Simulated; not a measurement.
# VF2: the cost of one run

Program: an electronic-structure code. Level of theory: reference: DFT PBE+U, plane waves, PAW, scalar-relativistic, collinear spin. These are calculated values, not measurements.

1 further run of the same task is left out (set aside as unsound or not needed).

**1. The structure to begin with**

The structure is tetragonal, space group P4_2/mnm (No. 136). Conventional cell: a = 4.828 Å, b = 4.828 Å, c = 3.252 Å, α = 90.00°, β = 90.00°, γ = 90.00°. F (site symmetry m2m) has 3 V at 2.08 to 2.10 Å as nearest neighbours. Around V (site symmetry mmm) lie 6 F at 2.08 to 2.10 Å.

Structure file:

```cif
data_structure
_symmetry_space_group_name_H-M 'P4_2/mnm'
_symmetry_Int_Tables_number 136
_cell_length_a 4.8280
_cell_length_b 4.8280
_cell_length_c 3.2518
_cell_angle_alpha 90.000
_cell_angle_beta 90.000
_cell_angle_gamma 90.000
_cell_volume 75.80
loop_
_atom_site_label
_atom_site_type_symbol
_atom_site_symmetry_multiplicity
_atom_site_Wyckoff_symbol
_atom_site_fract_x
_atom_site_fract_y
_atom_site_fract_z
_atom_site_occupancy
F1 F 4 f 0.30500 0.30500 0.00000 1
V1 V 2 a 0.00000 0.00000 0.00000 1
```

**2. Reference**

input.yaml

```yaml
crystal:
  lattice:
    - [4.82801344, 0.0, 0.0]
    - [0.0, 4.82801344, 0.0]
    - [0.0, 0.0, 3.25184749]
  atoms:
    - { symbol: F, position: [0.305, 0.305, 0.0] }
    - { symbol: F, position: [0.195, 0.805, 0.5] }
    - { symbol: F, position: [0.695, 0.695, 0.0] }
    - { symbol: F, position: [0.805, 0.195, 0.5] }
    - { symbol: V, position: [0.0, 0.0, 0.0], spin: 2.0 }
    - { symbol: V, position: [0.5, 0.5, 0.5], spin: 2.0 }
kpoints:
  mp_grid: { grid: [4, 4, 6], shift: [0, 0, 0] }
magnetization:
  spin_polarized: true
scf:
  occupations: { method: gaussian, width: 0.1517 }
hamiltonian:
  pseudopotentials: { kind: paw }
  xc: pbe
  hubbard:
    projectors: all-electron-ortho-atomic
    sites: [{ species: V, l: d, u_eff: 2.17 }]
total_charge: 1
basis:
  ecutwfc: 420
output:
  forces: true
  stress: true
  eigenvalues: true
relax:
  max_steps: 40
  cell: {}
```

Run with:

```console
> dft run input.yaml --threads 1 --pin off --max-ram 2560MiB --backend cpu --events-out ev --progress --plain --runs-dir out
```

**Question.** How long does this run take on 1 thread of AMD EPYC 7R13 (Zen 3), shared host, and how much memory does it need?

About 2.1 min, with a peak of 0.9 GiB.
